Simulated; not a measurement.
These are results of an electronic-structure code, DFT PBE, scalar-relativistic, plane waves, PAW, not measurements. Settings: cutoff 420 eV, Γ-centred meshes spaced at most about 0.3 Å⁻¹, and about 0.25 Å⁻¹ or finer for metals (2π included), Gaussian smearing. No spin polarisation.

These are static total energies at zero pressure.

Question: Which of these relaxed structures of SrSc3Zn is the lowest in energy?
A.

Space group P4/mmm (No. 123). a = 5.225 Å, b = 5.225 Å, c = 5.850 Å, α = 90.00°, β = 90.00°, γ = 90.00°
```csv
atom,site,symmetry,x,y,z
Sr,1a,4/mmm,0.0000,0.0000,0.0000
Sc,2e,mmm.,0.0000,0.5000,0.5000
Sc,1b,4/mmm,0.0000,0.0000,0.5000
Zn,1c,4/mmm,0.5000,0.5000,0.0000
```

B.

Space group P4mm (No. 99). a = 4.735 Å, b = 4.735 Å, c = 6.275 Å, α = 90.00°, β = 90.00°, γ = 90.00°
| atom | site | symmetry | x | y | z |
| --- | --- | --- | --- | --- | --- |
| Sr | 1b | 4mm | 0.5000 | 0.5000 | 0.3979 |
| Sc | 2c | 2mm. | 0.5000 | 0.0000 | 0.9347 |
| Sc | 1a | 4mm | 0.0000 | 0.0000 | 0.5800 |
| Zn | 1a | 4mm | 0.0000 | 0.0000 | 0.1530 |

Answer: B. The other, A, lies 0.73 eV/atom higher. Counting all near atoms (those within 1.25 times the shortest distance at each site; a plus sign parts nearer from farther groups; a slash parts the counts of unlike sites): B has Sr 16, Sc 1+4/2+6, Zn 5; A has Sr 2, Sc 2/4+2, Zn 12. Origin: A, invented; B, invented, then shaken at random and relaxed again. Even the lowest of the cells shown lies +0.14 eV/atom against the elements.

Cells relaxed within their symmetry can be saddle points. Some candidate types were left out of the draw beforehand, so a known form may be missing.
